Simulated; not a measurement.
TaCr3: from a trial structure to a relaxed crystal

Method: DFT PBE, scalar-relativistic, plane waves, PAW. Cutoff 420 eV, Γ-centred k mesh, Gaussian smearing, no spin polarisation in the final step.

The start puts TaCr3 on the BiF3 (D0_3) structure type (Fm-3m, No. 225), with Ta in place of Bi, Cr in place of F, at a guessed volume.

```
CELL_PARAMETERS angstrom
0.00000 3.09393 3.09393
3.09393 0.00000 3.09393
3.09393 3.09393 0.00000
ATOMIC_POSITIONS crystal
Ta 0.00000 0.00000 0.00000
Cr 0.50000 0.50000 0.50000
Cr 0.25000 0.25000 0.25000
Cr 0.75000 0.75000 0.75000
```

Cell and atoms relax at zero pressure; the relaxation can't lower the symmetry of the start. After a coarse first stage the cell is made exact in the group found at 0.06 Å.

Formation energies are uncorrected and refer to the elements' standard structures at the same level.

Question: Which crystal results?

Answer: It keeps Fm-3m (No. 225). The result has the BiF3 (D0_3) structure. Conventional cell: a = 5.958 Å. Around Ta lie 8 Cr at 2.58 Å and 6 Cr at 2.98 Å; around Cr on Wyckoff site b (1 atom of the primitive cell) lie 8 Cr at 2.58 Å and 6 Ta at 2.98 Å; around Cr on Wyckoff site c (2 atoms of the primitive cell) lie 4 Cr at 2.58 Å, 4 Ta at 2.58 Å and 6 Cr at 2.98 Å.

```xyz
4
Lattice="0.0000 2.9791 2.9791 2.9791 0.0000 2.9791 2.9791 2.9791 0.0000" Properties=species:S:1:pos:R:3 pbc="T T T"
Ta    0.0000    0.0000    0.0000
Cr    2.9791    2.9791    2.9791
Cr    1.4896    1.4896    1.4896
Cr    4.4687    4.4687    4.4687
```

Question: What are its volume, energy, density and gap?

Answer: The volume per atom is 13.22 Å³. The density is 10.58 g/cm³ and the energy over the elements is 0.06 eV/atom. The gap on the 14×14×14 mesh is 0 eV (a metal).

The final run used a 14×14×14 mesh on its 4-atom cell and 0.10 eV smearing. For metals, differences of a few meV/atom aren't resolved. Spin–orbit coupling is left out. A structure relaxed within its symmetry needn't be a true minimum.

Cost: 3 runs of about 1.3 core-minutes in all, on Arm Neoverse V2 (shared hosts).